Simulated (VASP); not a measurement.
# Ti2C (P1) in VASP: relaxation of cell and atoms with PBE

Aim: the relaxation of cell and atoms of Ti2C with PBE.

Everything below comes from runs of VASP 6.6.1. Logs are shortened: lines on timing, memory, paths and dates and some standing lists are left out, and cuts for length are marked.

## 1. The crystal as given

The typed cell holds 12 atoms: a = 5.061 Å, b = 5.006 Å, c = 6.281 Å, α = 88.40°, β = 90.38°, γ = 90.39°.

The cell was built by a generator and needn't be a form met in nature.

## 2. Relaxation of cell and atoms, PBE

Input file INCAR:

```
  PREC = Normal
  ENCUT = 520
  EDIFF = 1E-5
  ISMEAR = 0
  SIGMA = 0.15
  LREAL = Auto
  LASPH = True
  NELM = 80
  ALGO = Fast
  ISIF = 3
  LWAVE = False
  LCHARG = False
  GGA = PE
  IBRION = 2
  NSW = 110
  EDIFFG = -0.03
  ISYM = 0
  KPAR = 4
```

Input file KPOINTS:

```
regular mesh
0
Gamma
  5 5 4
```

Input file POSCAR:

```
Ti2C
1.0
    5.0606054100     -0.0169946800     -0.0164907400
   -0.0169946800      5.0055532100      0.0698618500
   -0.0205768300      0.0871722600      6.2806985600
Ti C
8 4
Direct
    0.2073376100      0.7982283400      0.2371855700
    0.1715020500      0.8127977300      0.7300928600
    0.7848330200      0.2138619300      0.2439412100
    0.8370030600      0.2144326100      0.7686174800
    0.7149136900      0.7193194300      0.0212910500
    0.7017144700      0.7212180200      0.5388462000
    0.2988401100      0.2901173300      0.0270977800
    0.2717588800      0.2994073400      0.4886358300
    0.9938517600      0.0273280500      0.9975551300
    0.9951314000      0.9707032100      0.4952698500
    0.5193492800      0.5022080900      0.2469713300
    0.4940057400      0.5149479300      0.7398111100
```

Potentials or basis: VASP PAW PBE potentials, release 64 (Ti_sv, C).

The run is started by

```bash
> cat potpaw_PBE.64/Ti_sv/POTCAR potpaw_PBE.64/C/POTCAR > POTCAR
> mpirun -np 4 vasp_std > vasp.out
```

OUTCAR:

```text
PREC = Normal
   ENCUT = 520
   EDIFF = 1E-5
   ISMEAR = 0
   LREAL = Auto
   LASPH = True
   NELM = 80
   ISIF = 3
   GGA = PE
   IBRION = 2
   NSW = 110
   EDIFFG = -0.03
   ISYM = 0

 ion  position               nearest neighbor table
   1  0.207  0.798  0.237-  10 2.15   9 2.16  11 2.17   7 2.80   5 2.86
   2  0.172  0.813  0.730-  10 1.88  12 2.22   9 2.22   4 2.65   6 2.70   8 2.88
   3  0.785  0.214  0.244-  11 1.98   9 2.12  10 2.23   7 2.83   5 2.88   5 2.90
   4  0.837  0.214  0.769-   9 1.87  10 2.29  12 2.31   2 2.65   8 2.85   7 2.87
   5  0.715  0.719  0.021-  11 2.02   9 2.09  12 2.34   1 2.86   3 2.88   3 2.90
   6  0.702  0.721  0.539-  12 1.92  10 1.95  11 2.34   2 2.70
   7  0.299  0.290  0.027-   9 2.03  11 2.08  12 2.32   1 2.80   3 2.83   4 2.87   8 2.90
   8  0.272  0.299  0.489-  10 2.15  11 2.20  12 2.23   4 2.85   2 2.88   7 2.90
   9  0.994  0.027  0.998-   4 1.87   7 2.03   5 2.09   3 2.12   1 2.16   2 2.22
  10  0.995  0.971  0.495-   2 1.88   6 1.95   8 2.15   1 2.15   3 2.23   4 2.29
  11  0.519  0.502  0.247-   3 1.98   5 2.02   7 2.08   1 2.17   8 2.20   6 2.34
  12  0.494  0.515  0.740-   6 1.92   2 2.22   8 2.23   4 2.31   7 2.32   5 2.34

IMPORTANT INFORMATION: All symmetrisations will be switched off!
NOSYMM: (Re-)initialisation of all symmetry stuff for point group C_1.

----------------------------------------------------------------------------------------

                                     Primitive cell

  volume of cell :     159.0629

  direct lattice vectors                    reciprocal lattice vectors
     5.060605410 -0.016994680 -0.016490740     0.197609119  0.000662008  0.000638219
    -0.016994680  5.005553210  0.069861850     0.000662008  0.199819043 -0.002771197
    -0.020576830  0.087172260  6.280698560     0.000511483 -0.002220901  0.159250459

  length of vectors
     5.060660814  5.006069560  6.281337183     0.197611258  0.199839355  0.159266765

  position of ions in fractional coordinates (direct lattice)
     0.207337610  0.798228340  0.237185570
     0.171502050  0.812797730  0.730092860
     0.784833020  0.213861930  0.243941210
     0.837003060  0.214432610  0.768617480
     0.714913690  0.719319430  0.021291050
     0.701714470  0.721218020  0.538846200
     0.298840110  0.290117330  0.027097780
     0.271758880  0.299407340  0.488635830
     0.993851760  0.027328050  0.997555130
     0.995131400  0.970703210  0.495269850
     0.519349280  0.502208090  0.246971330
     0.494005740  0.514947930  0.739811110

  ion indices of the primitive-cell ions
   primitive index   ion index
                 1           1
                 2           2
                 3           3
                 4           4
                 5           5
                 6           6
[... 105 lines left out ...]
   AEXX    =    0.0000 exact exchange contribution
   IVDW    =     0    specifies the selected vdW correction
   LEPSILON=     F    determine dielectric tensor
   LRPA    =     F    only Hartree local field effects (RPA)
 conjugate gradient relaxation of ions
 non-spin polarized calculation
 RMM-DIIS sequential band-by-band and
 Gauss-broadening in eV      SIGMA  =   0.15
  energy-cutoff  :      520.00
  volume of cell :      159.06
 maximum number of plane-waves:      4303
   NGX = 19   NGY = 19   NGZ = 23

--------------------------------------- Ionic step        1  -------------------------------------------

 number of electron     112.0000029 magnetization

 Free energy of the ion-electron system (eV)
  ---------------------------------------------------
  ext. energy  EPLUGINS =         0.00000000
  ---------------------------------------------------
  free energy    TOTEN  =      -104.18538993 eV

  energy without entropy =     -104.09218911  energy(sigma->0) =     -104.13878952

------------------------ aborting loop because EDIFF is reached ----------------------------------------

  FORCE on cell =-STRESS in cart. coord.  units (eV):
  Direction    XX          YY          ZZ          XY          YZ          ZX
  --------------------------------------------------------------------------------------
  -------------------------------------------------------------------------------------
  Total        6.4612552      6.5550789      6.4305352      1.5317712     -7.7135099      1.9800755
  in kB       65.0816515     66.0267000     64.7722204     15.4289210    -77.6951145     19.9445118
  external PRESSURE =      65.2935240 kB  Pullay stress =       0.0000000 kB
[... 119 lines left out ...]
  FREE ENERGIE OF THE ION-ELECTRON SYSTEM (eV)
  ---------------------------------------------------
  free  energy   TOTEN  =      -106.6201978205 eV

  energy  without entropy=     -106.5247534778  energy(sigma->0) =     -106.57247565

[... ionic steps 4 to 14 ...]

--------------------------------------- Ionic step       15  -------------------------------------------

 number of electron     111.9999943 magnetization

------------------------ aborting loop because EDIFF is reached ----------------------------------------
[... 87 lines left out ...]
--------------------------------------- Ionic step       17  -------------------------------------------

 number of electron     111.9999942 magnetization

 Free energy of the ion-electron system (eV)
  ---------------------------------------------------
  ext. energy  EPLUGINS =         0.00000000
  ---------------------------------------------------
  free energy    TOTEN  =      -107.31727655 eV

  energy without entropy =     -107.22217208  energy(sigma->0) =     -107.26972431

 E-fermi :   8.1160     XC(G=0): -11.8228

 val. band max:        8.1079302350   @ k =  -0.0000   0.0000   0.5000
 cond. band min:       8.1303414154   @ k =  -0.4000  -0.4000   0.2500
 fundamental gap:      0.0224111804
 Fermi energy:         8.1159590351

 k-point     1 :       0.0000    0.0000    0.0000
  band No.  band energies     occupation
      1     -48.4633      2.00000
      2     -48.3888      2.00000
      3     -48.3887      2.00000
      4     -48.3779      2.00000
      5     -48.3773      2.00000
      6     -48.3604      2.00000
[... 1669 lines left out ...]
     66      10.1000      0.00000
     67      10.2770      0.00000

 [... further k-points ...]

------------------------ aborting loop because EDIFF is reached ----------------------------------------

  FORCE on cell =-STRESS in cart. coord.  units (eV):
  Direction    XX          YY          ZZ          XY          YZ          ZX
  --------------------------------------------------------------------------------------
  -------------------------------------------------------------------------------------
  Total       -0.0083149      0.0631726     -0.0315526      0.0068028     -0.0229184      0.0378126
  in kB       -0.0838615      0.6371404     -0.3182302      0.0686112     -0.2311484      0.3813665
  external PRESSURE =       0.0783496 kB  Pullay stress =       0.0000000 kB
[... 27 lines left out ...]
  FREE ENERGIE OF THE ION-ELECTRON SYSTEM (eV)
  ---------------------------------------------------
  free  energy   TOTEN  =      -107.3172765451 eV

  energy  without entropy=     -107.2221720769  energy(sigma->0) =     -107.26972431

 reached required accuracy - stopping structural energy minimisation
```

Wall time 24 min (4 MPI ranks of Intel Xeon Platinum 8559C (Emerald Rapids), shared host); peak memory 0.41 GiB.

What came out:

```
Free energy                            : -107.3173 eV
Relaxed volume                         : 13.24 Å³/atom
Relaxed cell                           : a = 5.034 Å, b = 5.024 Å, c = 6.281 Å, α = 89.99°, β = 90.01°, γ = 90.00°
Space group after relaxing (to 0.05 Å) : P4_2/mnm (No. 136)
Energy gained by relaxing              : 261.0 meV/atom
Ionic steps                            : 17
Pressure after relaxing                : 0.0 GPa
Largest force after relaxing           : 0.028 eV/Å
Band gap on the k mesh                 : none (metal or under the smearing width)
```

Forces on the atoms (eV/Å):
```
Ti   0.009  0.001  0.007
Ti   0.022  0.009  0.005
Ti  -0.019 -0.007  0.002
Ti  -0.010 -0.001 -0.025
Ti   0.016 -0.012 -0.007
Ti   0.002 -0.013 -0.003
Ti  -0.005  0.009 -0.022
Ti  -0.011  0.006 -0.002
C    0.001  0.009 -0.005
C    0.000  0.006  0.011
C   -0.008 -0.018  0.020
C    0.004  0.011  0.020
```

The path:
```
step  energy change (eV)  largest force (eV/Å)  pressure (GPa)  volume (Å³)
   1              0.0000                4.9828            6.53       159.06
   2             -2.1101                1.5111          -10.48       171.65
   3             -2.4348                1.2817           -9.24       168.26
   4             -2.4510                1.2567           -8.63       167.62
   5             -2.7619                1.2871            7.02       153.77
   6             -2.8958                1.0913            0.73       158.39
   7             -3.0539                0.4723            0.56       158.37
   8             -3.0691                0.5440            0.63       158.37
   9             -3.1111                0.2466           -0.63       159.49
  10             -3.1148                0.2184           -1.21       159.95
  11             -3.1247                0.1823            0.91       158.11
  12             -3.1259                0.1741            0.41       158.55
  13             -3.1304                0.0601            0.09       158.81
  14             -3.1305                0.0580            0.07       158.83
  15             -3.1312                0.0382           -0.13       158.98
  16             -3.1314                0.0401           -0.22       159.05
  17             -3.1319                0.0283            0.01       158.86
```

Final structure:
```
Ti C
1.0
     5.03428   -0.00015   -0.00039
    -0.00008    5.02410    0.00062
    -0.00052    0.00009    6.28071
Ti C
8 4
Direct
  0.19891 0.80387 0.25292
  0.19824 0.80344 0.75256
  0.80012 0.21080 0.25302
  0.79941 0.21027 0.75332
  0.69843 0.71066 0.00280
  0.69873 0.71066 0.50326
  0.29974 0.30343 0.00344
  0.29994 0.30362 0.50248
  0.99926 0.00669 0.00299
  0.99914 0.00709 0.50288
  0.49966 0.50758 0.25282
  0.49865 0.50646 0.75282
```

Levels at points of the mesh, in eV from the Fermi level:
```tsv
k point	band 53	band 54	band 55	band 56	band 57	band 58	band 59	band 60
(0.00, 0.00, 0.00)	-0.62	-0.62	-0.57	-0.57	-0.05	0.79	0.92	1.18
(0.00, 0.00, 0.50)	-0.38	-0.38	-0.01	-0.01	0.02	0.02	0.04	0.04
```
